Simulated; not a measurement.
**Energy ranking of Rb₄CdS₃ structures**

Level of theory: DFT PBE, scalar-relativistic, plane waves, PAW. All cells share a 420 eV cutoff and Γ-centred k meshes spaced at most about 0.3 Å⁻¹ (about 0.25 or finer for metals, 2π included). No spin polarisation.

The zero of energy is the elements' standard structures at the same level; no fitted shifts are applied.

These are static total energies at zero pressure. The comparison covers the computed candidates alone. No dispersion correction is applied, so the spacing and binding between layers, chains or molecules are poorly described (P4/mmm), and this can change margins and order among such cells. Kohn–Sham gaps at this level usually fall short of measured ones. A magnetic state wasn't ruled out in cells without spin, among them Pmm2. The reference form of S is held partly by dispersion forces, which this level lacks.

Invented guesses were relaxed alike, and ends that match in structure were merged. ΔE counts from the first row. Coordination counts S atoms around Cd and Rb (those within 1.25 times the shortest such distance or 1.15 times the sum of covalent radii; a plus sign parts nearer from farther groups; a slash parts the counts of unlike sites).

| # | reached from | type and space group | atoms | Å³/atom | coordination | ΔE (meV/atom) | gap on mesh (eV) |
| --- | --- | --- | --- | --- | --- | --- | --- |
| 1 | a relaxed cell, shaken at random and relaxed again | Cm (No. 8) | 8 | 41.3 | Rb 4/5, Cd 3 | 0 | 1.56 |
| 2 | random cell | P4/mmm (No. 123) | 8 | 55.1 | Rb 2+2, Cd 2 | 114 | 1.18 |
| 3 | random cell | R3m (No. 160) | 8 | 49.1 | Rb 3, Cd 3 | 176 | 1.17 |
| 4 | random cell | I4/mmm (No. 139) | 8 | 39.8 | Rb 4/2+4, Cd 2 | 197 | 0.71 |
| 5 | Sr4GaSn3 type (Pmm2) | Pmm2 (No. 25) | 8 | 35.8 | Rb 2+1/5/2+4/7, Cd 2 | 255 | 0.00 |

The lowest: Space group Cm (No. 8), monoclinic, a = 9.319 Å, b = 9.053 Å, c = 9.108 Å, β = 120.7°. Around Rb on its first site lie 4 S at 3.39–3.44 Å and 2 Cd at 3.54–3.55 Å; around Rb on its second site lie 5 S at 3.39–3.66 Å, 1 Cd at 3.57 Å and 1 Rb at 3.82 Å; around Cd lie 3 S at 2.45–2.52 Å and 6 Rb at 3.54–3.57 Å; S on its first site is surrounded by 1 Cd at 2.52 Å and 6 Rb at 3.43–3.46 Å; S on its second site is surrounded by 1 Cd at 2.45 Å, 4 Rb at 3.39 Å and 2 Rb at 3.66 Å; 1 more site not described. Its energy over the elements is −0.922 eV/atom. It lies below the elements, which doesn't yet make it stable against other compounds or structures. An observed structure of this formula, if there is one, may be missing.

```
Rb Cd S
1.0
     4.65953   -4.52665    0.00000
     4.65953    4.52665    0.00000
    -4.64520    0.00000    7.83418
Rb Cd S
4 1 3
Direct
  0.97905 0.47773 0.20860
  0.47773 0.97905 0.20860
  0.94489 0.52260 0.71756
  0.52260 0.94489 0.71756
  0.38962 0.38962 0.02819
  0.54848 0.54848 0.34970
  0.55385 0.55385 0.88680
  0.08412 0.08412 0.88321
```

The second: Space group P4/mmm (No. 123), tetragonal, a = 6.409 Å, c = 10.730 Å. Rb has 2 S at 3.23 Å, 2 Cd at 3.75 Å, 2 S at 3.75 Å and 1 Rb at 3.89 Å; Cd has 2 S at 2.35 Å and 8 Rb at 3.75 Å; S on a site of symmetry 4mm is surrounded by 1 Cd at 2.35 Å and 4 Rb at 3.23 Å; S on a site of symmetry 4/mmm is surrounded by 8 Rb at 3.75 Å. Counting S atoms around Cd and Rb, the first has Rb 4/5, Cd 3 and the second has Rb 2+2, Cd 2. Cells relaxed within their symmetry can be saddle points. Some types were kept out of the candidates beforehand, so the set may lack a known form.
